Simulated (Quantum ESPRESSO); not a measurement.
Input of a Quantum ESPRESSO 7.5 run:

pw.in

```
&CONTROL
  calculation = 'vc-relax'
  prefix = 'pwscf'
  outdir = './tmp'
  pseudo_dir = './pseudo'
  tprnfor = .true.
  tstress = .true.
  disk_io = 'low'
  nstep = 40
  forc_conv_thr = 0.0004
  etot_conv_thr = 1d-05
/
&SYSTEM
  ibrav = 0
  nat = 2
  ntyp = 2
  ecutwfc = 70
  nbnd = 19
  input_dft = 'sla+pw+psx+psc+vv10'
  occupations = 'smearing'
  smearing = 'fd'
  degauss = 0.00367493
/
&ELECTRONS
  conv_thr = 4d-10
  electron_maxstep = 120
  mixing_beta = 0.5
/
&IONS
  ion_dynamics = 'bfgs'
/
&CELL
  cell_dynamics = 'bfgs'
  press = 0
  press_conv_thr = 0.3
/
ATOMIC_SPECIES
Pd   106.4200 Pd_ONCV_PBE-1.2.upf
S     32.0600 S_ONCV_PBE-1.2.upf
CELL_PARAMETERS bohr
   6.8193748628    0.0000000000    0.0000000000
  -3.4096874220    5.9057518646    0.0000000000
   0.0000000000    0.0000000000    6.6553719953
ATOMIC_POSITIONS bohr
Pd     0.0000000000    0.0000000000    0.0000000000
S      3.4096874346    1.9685839549    3.3276859977
K_POINTS automatic
9 9 8 0 0 0
```

Potentials or basis: SG15 PBE 1.2.

The run is started by

```sh
$ OMP_NUM_THREADS=1 pw.x -in pw.in > pw.out
```

Task: Estimate the band gap on the k mesh.

Result: None (metal or under the smearing width).

Task: Estimate the space group after relaxing (to 0.05 Å).

Result: P-6m2 (No. 187).

Task: Predict the relaxed cell.

Result: a = 3.342 Å, b = 3.342 Å, c = 3.187 Å, α = 90.00°, β = 90.00°, γ = 120.00°.

Final structure:
```
Pd S
1.0
     3.34154    0.00000    0.00000
    -1.67077    2.89386    0.00000
     0.00000    0.00000    3.18734
Pd S
1 1
Direct
  0.00000 0.00000 0.00000
  0.66667 0.33333 0.50000
```

Caveat: rVV10's parameter b was fitted to another functional.

Timing: a run of the Quantum ESPRESSO calculation behind this (2 atoms in its input) took 5.2 min (wall time) on one thread of Arm Neoverse V2. The host was shared with other jobs, which can slow a run.
